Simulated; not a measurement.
Theory: DFT PBE, scalar-relativistic, plane waves, PAW. Settings: cutoff 420 eV, Γ-centred meshes spaced at most about 0.3 Å⁻¹, and about 0.25 Å⁻¹ or finer for metals (2π included), Gaussian smearing. No spin polarisation.

All energies are static (0 K, no zero-point motion).

Question: Which of these relaxed structures of B₂SbP₃ is the lowest in energy?
1.

```cif
data_structure
_symmetry_space_group_name_H-M 'P4/mmm'
_symmetry_Int_Tables_number 123
_cell_length_a 4.0913
_cell_length_b 4.0913
_cell_length_c 5.4465
_cell_angle_alpha 90.000
_cell_angle_beta 90.000
_cell_angle_gamma 90.000
_cell_volume 91.17
loop_
_atom_site_label
_atom_site_type_symbol
_atom_site_symmetry_multiplicity
_atom_site_Wyckoff_symbol
_atom_site_fract_x
_atom_site_fract_y
_atom_site_fract_z
_atom_site_occupancy
B1 B 2 f 0.00000 0.50000 0.00000 1
Sb1 Sb 1 b 0.00000 0.00000 0.50000 1
P1 P 1 c 0.50000 0.50000 0.00000 1
P2 P 1 a 0.00000 0.00000 0.00000 1
P3 P 1 d 0.50000 0.50000 0.50000 1
```

2.

```cif
data_structure
_symmetry_space_group_name_H-M 'P4/mmm'
_symmetry_Int_Tables_number 123
_cell_length_a 5.2977
_cell_length_b 5.2977
_cell_length_c 3.7246
_cell_angle_alpha 90.000
_cell_angle_beta 90.000
_cell_angle_gamma 90.000
_cell_volume 104.53
loop_
_atom_site_label
_atom_site_type_symbol
_atom_site_symmetry_multiplicity
_atom_site_Wyckoff_symbol
_atom_site_fract_x
_atom_site_fract_y
_atom_site_fract_z
_atom_site_occupancy
B1 B 2 f 0.00000 0.50000 0.00000 1
Sb1 Sb 1 b 0.00000 0.00000 0.50000 1
P1 P 2 e 0.00000 0.50000 0.50000 1
P2 P 1 d 0.50000 0.50000 0.50000 1
```

Answer: 1. The other, cell 2, lies 0.48 eV/atom higher. Forms: cell 1 P4/mmm; cell 2 P4/mmm. Counting P atoms around B and Sb (those within 1.25 times the shortest such distance or 1.15 times the sum of covalent radii, 1.27 where that leaves under three): cell 1 has B 4, Sb 6; cell 2 has B 2, Sb 4. Both come from invented guesses. The lowest form computed isn't among them: it has space group P-3m1 (No. 164), 14.5 Å³/atom and lies 255 meV/atom below the best shown. Even the lowest of the cells shown lies +0.66 eV/atom against the elements.

Spin–orbit coupling, which can matter for Sb, is left out. Cells relaxed within their symmetry can be saddle points. Some types were kept out of the candidates beforehand, so the set may lack a known form.
